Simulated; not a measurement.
## TaSb3: from a trial structure to a relaxed crystal

Theory: DFT PBE, scalar-relativistic, plane waves, PAW.

TaSb3 was placed on the Na3As structure type (P6_3/mmc, No. 194), with Ta in place of As, Sb in place of Na, at a guessed volume.

Input of the last, converged step (default PAW datasets):

```yaml
crystal:
  lattice:
    - [4.9549970083, 0.0, 0.0]
    - [-2.4774985042, 4.2911532849, 0.0]
    - [0.0, 0.0, 9.2140182875]
  atoms:
    - { symbol: Ta, position: [0.3333333333, 0.6666666667, 0.25] }
    - { symbol: Ta, position: [0.6666666667, 0.3333333333, 0.75] }
    - { symbol: Sb, position: [0.0, 0.0, 0.25] }
    - { symbol: Sb, position: [0.0, 0.0, 0.75] }
    - { symbol: Sb, position: [0.3333333333, 0.6666666667, 0.5800021889] }
    - { symbol: Sb, position: [0.6666666667, 0.3333333333, 0.0800021889] }
    - { symbol: Sb, position: [0.3333333333, 0.6666666667, 0.9199978111] }
    - { symbol: Sb, position: [0.6666666667, 0.3333333333, 0.4199978111] }
basis:
  ecutwfc: 420
kpoints:
  mp_grid: { grid: [12, 12, 4] }
hamiltonian:
  xc: pbe
scf:
  occupations: { method: gaussian, width: 0.1 }
output:
  forces: true
  stress: true
  eigenvalues: true
relax:
  adjacent_minimum: "off"
  f_tol: 0.01
  max_steps: 80
  cell: { stress_tol: 0.05 }
```

Launched as:

```bash
dft run input.yaml --threads 1 --pin off --max-ram 2560MiB --backend cpu --events-out ev --progress --plain --runs-dir out
```

The run took 2.3 min on 1 thread of Arm Neoverse V2, on a shared host, peak memory 0.81 GiB.

End of the output:

```
SCF converged after 9 iterations
Free energy (F): -58769.752467 eV
Harris-Foulkes:  -58769.752467 eV  (|F-HF|=7.28e-12)
Internal energy: -58769.732211 eV  (E = F + TS)
E sigma→0 (E₀):  -58769.742339 eV
Entropy (-TS):   -0.020256 eV (-2.532 meV/atom)
Fermi energy:    13.214176 eV
--- Per-component energies (eV) ---
  E_band       = -1092.467528
  E_kinetic    = 1975.073423
  E_local      = -10005.426089  (includes V_loc(G=0)·N_el)
  E_nonlocal   = 2203.783897
  E_hartree    = 4458.493287
  E_xc         = -1268.623379
  E_vxc        = -987.326696  (∫ρ·V_xc dr)
  E_paw        = -44247.059699  (= ΣΔE_a)
  E_vpaw       = -3195.558923  (= ΣTr[D̂ρ^β])
  E_aug_tail   = 0.000287  (compensation charges beyond the density's cutoff)
  E_ewald      = -11885.973937
  E_smearing   = -0.020256  (= −TS)
  E_closure    = 0.000000  (closes the sum)
  Σ components = -58769.752467   (vs F -58769.752467, Δ=0.00e0)
--- Forces (eV/Å), atoms counted from 1 ---
  atom   1  Ta     0.00000000     0.00000000     0.00000000
  atom   2  Ta     0.00000000     0.00000000     0.00000000
  atom   3  Sb     0.00000000     0.00000000     0.00000000
  atom   4  Sb     0.00000000     0.00000000     0.00000000
  atom   5  Sb     0.00000000     0.00000000     0.00106861
  atom   6  Sb     0.00000000     0.00000000     0.00106861
  atom   7  Sb     0.00000000     0.00000000    -0.00106861
  atom   8  Sb     0.00000000     0.00000000    -0.00106861
  max |Σ_I F_I| component: 9.25e-18 eV/Å
--- Stress (GPa, compression-positive) ---
       -0.011654       0.000000       0.000000
        0.000000      -0.011654       0.000000
        0.000000       0.000000      -0.013678
  P = ⅓ Tr σ = -0.0123 GPa (-0.123 kbar)
--- Relaxed structure (3 steps of the walk, 3 accepted, 1 SCFs on fresh bases) ---
  F+E_penalty+E_count = -58769.75246684 eV   max|allowed force component| = 1.069e-3 eV/Å   (the final SCF, on the basis selected at the relaxed cell)
  cell:  # Å, volume = 195.7364 Å³
    - [4.957742, 0.000000, 0.0]
    - [-2.478871, 4.293530, 0.0]
    - [0.0, 0.0, 9.195455]
  atoms:
    - { symbol: Ta, position: [0.333333, 0.666667, 0.25] }
    - { symbol: Ta, position: [0.666667, 0.333333, 0.75] }
    - { symbol: Sb, position: [0.000000, 0.000000, 0.25] }
    - { symbol: Sb, position: [0.000000, 0.000000, 0.75] }
    - { symbol: Sb, position: [0.333333, 0.666667, 0.579602] }
    - { symbol: Sb, position: [0.666667, 0.333333, 0.079602] }
    - { symbol: Sb, position: [0.333333, 0.666667, 0.920398] }
    - { symbol: Sb, position: [0.666667, 0.333333, 0.420398] }
```

Total energies depend on the potentials used, so only differences within one code and one set of settings carry meaning.

The result has space group P6_3/mmc (No. 194). Around Ta lie 5 Sb at 2.86–3.03 Å and 6 Sb at 3.26 Å; Sb on Wyckoff site b (2 atoms of the primitive cell) has 3 Ta at 2.86 Å and 6 Sb at 3.26 Å; around Sb on Wyckoff site f (4 atoms of the primitive cell) lie 1 Ta at 3.03 Å, 7 Sb at 3.13–3.26 Å and 3 Ta at 3.26 Å.

Against the elements it lies at 0.21 eV/atom. Formation energies are uncorrected and refer to the elements' standard structures at the same level.

For metals, differences of a few meV/atom aren't resolved. Spin–orbit coupling is left out.

A structure relaxed within its symmetry needn't be a true minimum.